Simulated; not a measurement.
# What DFT gives for K₂PdF₆

```yaml
crystal:
  lattice:
    - [5.79359, 1.10082, -0.30043]
    - [0.62101, 5.56432, -0.93293]
    - [-0.21678, -1.01484, 4.65954]
  atoms:
    - { symbol: F, position: [0.40301, 0.36307, 0.82003] }
    - { symbol: F, position: [0.68443, 0.27616, 0.96039] }
    - { symbol: F, position: [0.97692, 0.96452, 0.18787] }
    - { symbol: F, position: [0.67838, 0.21927, 0.51797] }
    - { symbol: F, position: [0.24539, 0.86425, 0.03593] }
    - { symbol: F, position: [0.12826, 0.60494, 0.91138] }
    - { symbol: Pd, position: [0.03098, 0.00482, 0.67123] }
    - { symbol: K, position: [0.66058, 0.75109, 0.80883] }
    - { symbol: K, position: [0.15815, 0.38142, 0.31667] }
```

Level: PBE, no spin polarisation; 420 eV; 3×4×4 (shifted by 0.5, 0.5, 0 steps) mesh; fermi-dirac occupations (width 0.1 eV); the program, fixed geometry.

Q: Is the cell too large or too small?

A: The pressure is 16.8 GPa (compression positive), so with the atoms held at these fractions the cell would first expand; the forces are large, so a full relaxation may end otherwise. The principal stresses 5.4, 18.3, 26.7 GPa differ, so its shape would change too.

Q: Is there a gap?

A: It is a metal, with about 8.7 states/eV a cell as the mean within 0.25 eV of the Fermi level, mostly F p (65 %) and Pd d (32 %).

Q: What is the formation energy?

A: -0.51 eV an atom against the elements' usual phases (free molecules for gases, crystals otherwise, with no correction for O₂ or N₂), so it is bound against them; other compounds may still compete. Relaxing would lower it.

Q: How is the charge shared?

A: Bader charges in e: K +0.87, Pd +0.63, F -0.56 to -0.22. In the mean K gives up most and F takes most.

Q: Which atom feels the largest force, and which way?

A: The largest is on F5: 11.59 eV/Å, components (8.94, 7.09, -2.07). It makes 137° with the line to a nearest neighbour, F3 at 1.68 Å, pointing away from it.

Q: What do density and ELF say about some of the short contacts?

A: F–F at 1.68 Å: least valence density 0.89 e/Å³ and ELF 0.16 there. Pd–F at 2.22 Å: least valence density 0.42 e/Å³ and ELF 0.10 there. K–F at 2.62 Å: least valence density 0.13 e/Å³ and ELF 0.04 there. Both are smooth PAW fields, read partly inside the augmentation spheres.

Origin: a disordered cell, so it need not be a known compound. Caveats: many states at the Fermi level without spin polarisation, so a magnetic state may lie lower; the k mesh is coarse if the cell is a metal; atoms or cell far from equilibrium.

Time and hardware: the run behind this (9 atoms in its input) took 61 s (wall time) on 2 threads (processor not recorded). The program was a development build.
